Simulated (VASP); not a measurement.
Set up this calculation in VASP 6.6.1, as the native input.

| Property | Result |
| --- | --- |
| Task | relaxation of cell and atoms |
| Functional | PBE |
| Potentials or basis | VASP PAW PBE potentials, release 64 (Al, Ga_d, N) |
| Cutoff | 520 eV |
| k mesh | 6 × 4 × 6 |
| Occupations | gaussian, width 0.03 eV |
| Spin | no spin polarisation |
| Further INCAR settings | ALGO = Normal; EDIFF = 1e-07; IBRION = 2; POTIM = 0.3; EDIFFG = -0.005; NSW = 60; ISIF = 3 |

The structure of AlGaN2 lies in POSCAR:

```
AlGaN2                                  
1.0
    5.4930904098      0.0000000000      0.0000000000
    0.0000000000      6.3396000190      0.0000000000
    0.0000000000      0.0000000000      5.1413816336
  Al              Ga              N             
     4     4     8
Direct
     0.5821729911526610    0.1251178459905771    0.0007896961046651
     0.0821729911526611    0.3748821540094229    0.0007896961046651
     0.9178270088473390    0.6251178459905772    0.5007896961046651
     0.4178270088473389    0.8748821540094228    0.5007896961046651
     0.5851412807485191    0.6247165957438436    0.0010385107905030
     0.4148587192514809    0.3752834042561563    0.5010385107905030
     0.9148587192514809    0.1247165957438437    0.5010385107905030
     0.0851412807485191    0.8752834042561564    0.0010385107905030
     0.9112195101763602    0.1311714853576967    0.8864160364957447
     0.4225422239515848    0.8809708942599227    0.8717323966090921
     0.4112195101763602    0.3688285146423033    0.8864160364957447
     0.9225422239515848    0.6190291057400773    0.8717323966090921
     0.5887804898236398    0.6311714853576966    0.3864160364957448
     0.0774577760484152    0.3809708942599228    0.3717323966090921
     0.0887804898236398    0.8688285146423034    0.3864160364957448
     0.5774577760484152    0.1190291057400772    0.3717323966090921
```

The cell was built by a generator and needn't be a form met in nature.

One way to write it, as run:

INCAR

```
ALGO     = Normal         # electronic algorithm
EDIFF    = 1E-7           # SCF threshold, eV
EDIFFG   = -0.005         # ionic threshold
ENCUT    = 520            # plane-wave cutoff, eV
GGA      = PE             # functional
IBRION   = 2              # ionic algorithm
ISIF     = 3              # what is computed and relaxed
ISMEAR   = 0              # smearing method
KPAR     = 8            
LASPH    = T              # aspherical terms in the spheres
LCHARG   = F              # write CHGCAR
LREAL    = F              # projectors in reciprocal space
LWAVE    = F              # write WAVECAR
NELM     = 120            # most SCF steps
NSW      = 60             # ionic steps
POTIM    = 0.3            # step
PREC     = Accurate       # precision mode
SIGMA    = 0.03           # smearing width, eV
```

KPOINTS

```
k-points
0
Gamma
  6 4 6
```

Potentials or basis: VASP PAW PBE potentials, release 64 (Al, Ga_d, N).

The run is started by

```bash
$ cat potpaw_PBE.64/Al/POTCAR potpaw_PBE.64/Ga_d/POTCAR potpaw_PBE.64/N/POTCAR > POTCAR
$ mpirun -np 8 vasp_std > vasp.out
```

Results of the run:

* Energy gained by relaxing: 0.0 meV/atom
* Ionic steps: 2
* Pressure after relaxing: 0.0 GPa
* Largest force after relaxing: 0.005 eV/Å
* Band gap on the k mesh: 2.87 eV, direct

Run time: 2.5 min on 8 MPI ranks on Intel(R) Xeon(R) Platinum 8488C (Sapphire Rapids), with other jobs on the host, peak memory 0.59 GiB a rank.
